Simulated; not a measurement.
YOF (PbFCl type) was put through the program (plane waves). The starting cell comes from a relaxation with PBE.

Structure:
```cif
data_structure
_symmetry_space_group_name_H-M 'P 1'
_symmetry_Int_Tables_number 1
_cell_length_a 3.9297
_cell_length_b 3.9297
_cell_length_c 5.5012
_cell_angle_alpha 90.000
_cell_angle_beta 90.000
_cell_angle_gamma 90.000
_cell_volume 84.95
loop_
_atom_site_label
_atom_site_type_symbol
_atom_site_fract_x
_atom_site_fract_y
_atom_site_fract_z
_atom_site_occupancy
O1 O 0.50000 0.50000 0.00000 1
O2 O 0.00000 0.00000 0.00000 1
Y1 Y 0.50000 0.00000 0.80668 1
Y2 Y 0.00000 0.50000 0.19332 1
F1 F 0.50000 0.00000 0.40776 1
F2 F 0.00000 0.50000 0.59224 1
```

Abridged output:
```
Pseudopotential: O, paw, valence charge 6, recommended cutoff 420 eV (normal)
Pseudopotential: Y, paw, valence charge 11, recommended cutoff 420 eV (normal)
Pseudopotential: F, paw, valence charge 7, recommended cutoff 420 eV (normal)
Functional definition: SPW92
Crystal: 6 atoms, lattice volume = 84.954 Å³
Basis set: ecut = 420 eV, 1683 PW (Γ)
Bands: 30, of which v1, the nominal top of the filled ones, is band 24 counted from 1 (23 counted from 0)
Symmetry: 16 space group operations
Space group: P4/nmm (ITA 129)
k-points: 30 of 144
preconditioner: auto → Resta (q_TF=auto, 2.481 Å⁻¹)  ε∞=3.7  [insulator: Δε(μ)=4.407 eV  σ=0.020 eV  ℏωp=26.7 eV]
relax step 1: F+E_penalty+E_count = -10201.64321035 eV  max|allowed force component| = 1.897e-1 eV/Å  Δτ_max = 0.0000 Å  P = -8.611 GPa  Ω = 84.954 Å³
relax step 2: F+E_penalty+E_count = -10201.77694442 eV  max|allowed force component| = 7.806e-1 eV/Å  Δτ_max = 0.1341 Å  P = +3.555 GPa  Ω = 75.184 Å³
relax step 3: F+E_penalty+E_count = -10201.82406278 eV  max|allowed force component| = 7.119e-1 eV/Å  Δτ_max = 0.1230 Å  P = +2.071 GPa  Ω = 78.284 Å³
relax step 4: F+E_penalty+E_count = -10201.85075313 eV  max|allowed force component| = 8.142e-2 eV/Å  Δτ_max = 0.0372 Å  P = -0.482 GPa  Ω = 78.617 Å³
relax step 5: F+E_penalty+E_count = -10201.85433326 eV  max|allowed force component| = 1.671e-2 eV/Å  Δτ_max = 0.0073 Å  P = -0.273 GPa  Ω = 78.341 Å³
relax step 6: F+E_penalty+E_count = -10201.85713129 eV  max|allowed force component| = 1.813e-2 eV/Å  Δτ_max = 0.0041 Å  P = +0.021 GPa  Ω = 78.024 Å³
relax step 7: F+E_penalty+E_count = -10201.85733822 eV  max|allowed force component| = 2.762e-3 eV/Å  Δτ_max = 0.0016 Å  P = +0.002 GPa  Ω = 78.005 Å³
relax step 8: F+E_penalty+E_count = -10201.83559480 eV  max|allowed force component| = 2.882e-3 eV/Å  Δτ_max = 0.0000 Å  P = -0.540 GPa  Ω = 78.005 Å³  (SCF on a basis re-selected at this cell)
relax step 9: F+E_penalty+E_count = -10201.83852696 eV  max|allowed force component| = 2.301e-3 eV/Å  Δτ_max = 0.0037 Å  P = +0.022 GPa  Ω = 77.583 Å³
relax step 10: F+E_penalty+E_count = -10201.83675181 eV  max|allowed force component| = 2.256e-3 eV/Å  Δτ_max = 0.0000 Å  P = -0.008 GPa  Ω = 77.583 Å³  (SCF on a basis re-selected at this cell)
Free energy (F): -10201.836752 eV
Fermi energy:    10.412086 eV
--- Per-component energies (eV) ---
  E_band       = -208.872650
  E_kinetic    = 1379.301156
  E_local      = -2737.602576
  E_nonlocal   = 359.048496
  E_hartree    = 952.379631
  E_xc         = -650.031672
  E_vxc        = -792.853725
  E_paw        = -6118.652769
  E_vpaw       = -321.534464
  E_ewald      = -3387.367778
  E_core_change = 1.079518
--- Forces (eV/Å), atoms counted from 1 ---
  atom   1  O       0.00000      0.00000      0.00000
  atom   2  O       0.00000      0.00000      0.00000
  atom   3  Y       0.00000      0.00000    -0.00213
  atom   4  Y       0.00000      0.00000      0.00213
  atom   5  F       0.00000      0.00000    -0.00226
  atom   6  F       0.00000      0.00000      0.00226
--- Stress (GPa, compression-positive) ---
       -0.023120       0.000000       0.000000
        0.000000      -0.023120       0.000000
        0.000000       0.000000       0.023707
  P = ⅓ Tr σ = -0.0075 GPa (-0.075 kbar)
--- Relaxed structure (8 steps of the walk, 8 accepted, 2 SCFs on fresh bases) ---
  F+E_penalty+E_count = -10201.83675181 eV   max|allowed force component| = 2.256e-3 eV/Å
  cell:  # Å, volume = 77.5831 Å³
    - [3.781277, 0.000000, 0.000000]
    - [0.000000, 3.781277, 0.000000]
    - [0.000000, 0.000000, 5.426128]
  atoms:
    - { symbol: O, position: [0.500000, 0.500000, 0.000000] }
    - { symbol: O, position: [0.000000, 0.000000, 0.000000] }
    - { symbol: Y, position: [0.500000, 0.000000, 0.799633] }
    - { symbol: Y, position: [0.000000, 0.500000, 0.200367] }
    - { symbol: F, position: [0.500000, 0.000000, 0.397008] }
    - { symbol: F, position: [0.000000, 0.500000, 0.602992] }
```

Task: Reconstruct the input.

Result:
```yaml
crystal:
  # lattice and atoms as above
kpoints:
  mp_grid: { grid: [6, 6, 4] }
hamiltonian:
  xc: lda
scf:
  occupations: { method: fermi_dirac, width: 0.02 }
relax:
  f_tol: 0.005
  cell: {}
```
The relax steps with a changing cell volume need the relax block with cell. Not every key shows in the log; this is the file that was used.

Run as `dft run input.yaml --threads 2 --pin off --max-ram 20275MiB --backend cpu --events-out ev --progress --plain --runs-dir out`. It took 12 s on 2 threads of AMD EPYC 7R13 Processor (Zen 3), with other jobs on the host, load about 2.3 per core; peak host memory 0.59 GiB.

All values are calculated for a non-magnetic cell, which may be hypothetical.
